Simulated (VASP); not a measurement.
Here is a VASP 6.6.1 calculation.

INCAR

```
SYSTEM = SrTe
  PREC = Accurate
  ENCUT = 520
  EDIFF = 1E-6
  ISMEAR = 0
  SIGMA = 0.05
  LREAL = .False.
  LASPH = .True.
  NELM = 100
  ALGO = Normal
  ISIF = 2
  LWAVE = .False.
  LCHARG = .True.
  GGA = PS
  LELF = .True.
  LVHAR = .True.
  NBANDS = 15
```

The input KPOINTS:

```
regular mesh
0
Gamma
  8 8 8
  0 0 0
```

POSCAR

```
SrTe
1.0
    4.0148179877      0.0000000000      0.0000000000
    0.0000000000      4.0148179877      0.0000000000
    0.0000000000      0.0000000000      4.0148179877
Sr Te
1 1
Direct
    0.0000000000      0.0000000000      0.0000000000
    0.5000000000      0.5000000000      0.5000000000
```

Potentials or basis: VASP PAW PBE potentials, release 64 (Sr_sv, Te).

Run with:

```console
$ cat potpaw_PBE.64/Sr_sv/POTCAR potpaw_PBE.64/Te/POTCAR > POTCAR
$ mpirun -np 1 vasp_std > vasp.out
```

Problem. Estimate the band gap on the k mesh.

Solution. 0.28 eV, direct.

Problem. Predict the pressure.

Solution. 0.2 GPa.

Caveat: the PAW data sets were made with another functional, which shifts forces and pressure a little; spin-orbit coupling is left out, which moves the levels of the heavy elements. A k mesh can miss the band edges.

The PBEsol single point behind this (2 atoms in its input) needed 15 s on one MPI rank of AMD EPYC 9R45 (Zen 5). The host was shared, so the time is rough.
